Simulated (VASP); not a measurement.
# PbSe: band gap with a hybrid functional, by functional

PbSe, Fm-3m (no. 225), 2 atoms in the cell.

| Functional | Gap, path and mesh (eV) | Direct gap, path and mesh (eV) | Gap on the mesh (eV) | Direct gap at Γ (eV) |
|---|---|---|---|---|
| HSE06 | 0.71 | 0.71 | 0.71 | 7.71 |
| B3LYP | 1.16 | 1.16 | 1.16 | 7.95 |
| r2SCAN0 | 1.46 | 1.46 | 1.46 | 8.73 |
| r2SCANh | 0.92 | 0.92 | 0.92 | 7.73 |

Limits: Spin-orbit coupling is left out, and with elements this heavy it changes the gap.

## Input of the first row

INCAR.step1:
```
SYSTEM = PbSe
PREC = Accurate ; ENCUT = 450
EDIFF = 1E-5 ; ISMEAR = 0
SIGMA = 0.02 ; LREAL = .FALSE.
LASPH = .TRUE. ; GGA_COMPAT = .FALSE.
ALGO = Normal ; NELM = 150
ISIF = 2 ; LWAVE = .TRUE.
LCHARG = .FALSE. ; GGA = PE
NBANDS = 17 ; KPAR = 4
```

INCAR.step2, as INCAR.step1 but for:
```
- EDIFF = 1E-5
- LWAVE = .TRUE.
+ EDIFF = 1E-6
+ LWAVE = .FALSE.
+ ISTART = 1
+ LHFCALC = .TRUE.
+ HFSCREEN = 0.2
+ PRECFOCK = Fast
```

KPOINTS:
```
k-points
0
Gamma
  6 6 6
```

KPOINTS_OPT:
```
path GXWKGLUWLK,UX
6
line-mode
reciprocal
 0.0000000000  0.0000000000  0.0000000000  G
 0.5000000000  0.0000000000  0.5000000000  X

 0.5000000000  0.0000000000  0.5000000000  X
 0.5000000000  0.2500000000  0.7500000000  W

 0.5000000000  0.2500000000  0.7500000000  W
 0.3750000000  0.3750000000  0.7500000000  K

 0.3750000000  0.3750000000  0.7500000000  K
 0.0000000000  0.0000000000  0.0000000000  G

 0.0000000000  0.0000000000  0.0000000000  G
 0.5000000000  0.5000000000  0.5000000000  L

 0.5000000000  0.5000000000  0.5000000000  L
 0.6250000000  0.2500000000  0.6250000000  U

 0.6250000000  0.2500000000  0.6250000000  U
 0.5000000000  0.2500000000  0.7500000000  W

 0.5000000000  0.2500000000  0.7500000000  W
 0.5000000000  0.5000000000  0.5000000000  L

 0.5000000000  0.5000000000  0.5000000000  L
 0.3750000000  0.3750000000  0.7500000000  K

 0.6250000000  0.2500000000  0.6250000000  U
 0.5000000000  0.0000000000  0.5000000000  X
```

POSCAR:
```
PbSe
1.0
    0.0000000000      3.0606500000      3.0606500000
    3.0606500000      0.0000000000      3.0606500000
    3.0606500000      3.0606500000      0.0000000000
Pb Se
1 1
Direct
    0.0000000000      0.0000000000      0.0000000000
    0.5000000000      0.5000000000      0.5000000000
```

Commands (each step's output is kept before the next begins):
```
cat potpaw_PBE.64/Pb_d/POTCAR potpaw_PBE.64/Se/POTCAR > POTCAR
cp INCAR.step1 INCAR
mpirun -np 4 vasp_std > vasp.out
cp INCAR.step2 INCAR
mpirun -np 4 vasp_std > vasp.out
```

Changes of the last row against the first:
```
(step 2)
- GGA = PE
- HFSCREEN = 0.2
+ METAGGA = R2SCAN
+ AEXX = 0.1
+ HFRCUT = -1
+ LMIXTAU = True
```

VASP 6.6.1 took 832 s on 4 cores (Intel Xeon 6975P-C (Granite Rapids)), a shared host.
